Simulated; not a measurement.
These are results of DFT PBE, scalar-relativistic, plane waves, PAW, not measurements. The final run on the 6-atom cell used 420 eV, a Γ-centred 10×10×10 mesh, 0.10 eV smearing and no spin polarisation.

Energies over the elements count from the elements' standard structures at the same level, with no fitted energy shifts.

Problem. Find a candidate tetragonal metal with formula Hf₂S, with a formation energy near −0.87 eV/atom and a density near 11.89 g/cm³, in a cell of 6 atoms. Its symmetry should be I4/mcm (No. 140).

Solution. Hf₂S, space group I4/mcm (No. 140). Hf has 4 S at 2.71 Å, 1 Hf at 2.86 Å, 6 Hf at 3.24–3.25 Å and 4 Hf at 3.51 Å; S has 8 Hf at 2.71 Å and 2 S at 2.87 Å.

```
Hf S
1.0
    -3.07737    3.07737    2.86821
     3.07737   -3.07737    2.86821
     3.07737    3.07737   -2.86821
Hf S
4 2
Direct
  0.16404 0.66404 0.82807
  0.66404 0.83596 0.50000
  0.33596 0.16404 0.50000
  0.83596 0.33596 0.17193
  0.75000 0.75000 0.00000
  0.25000 0.25000 0.00000
```

The volume per atom is 18.11 Å³ and the density is 11.89 g/cm³. The formation energy is −0.87 eV/atom and the gap on the 10×10×10 mesh of the 6-atom cell is 0 eV (a metal).

The structure comes from a generated guess, relaxed at this level; another structure or a mixture of phases may lie lower. Other answers may fit too; this one was computed.

Spin–orbit coupling, which can matter for Hf, is left out. The reference form of S is held partly by dispersion forces, which this level lacks. A structure relaxed within its symmetry needn't be a true minimum.

Wall times with 6 atoms in the input, where recorded: PBE single point, 6.1 s; PBE cell relaxation (2 runs), 47 s to 3.4 min each. They ran on one thread of Arm Neoverse V1. Launch command: `dft run input.yaml --threads 1 --pin off --max-ram 2048MiB --backend cpu --events-out ev --progress --plain --runs-dir out`. This isn't a like-for-like benchmark. The hosts were shared, and the program was a development build.
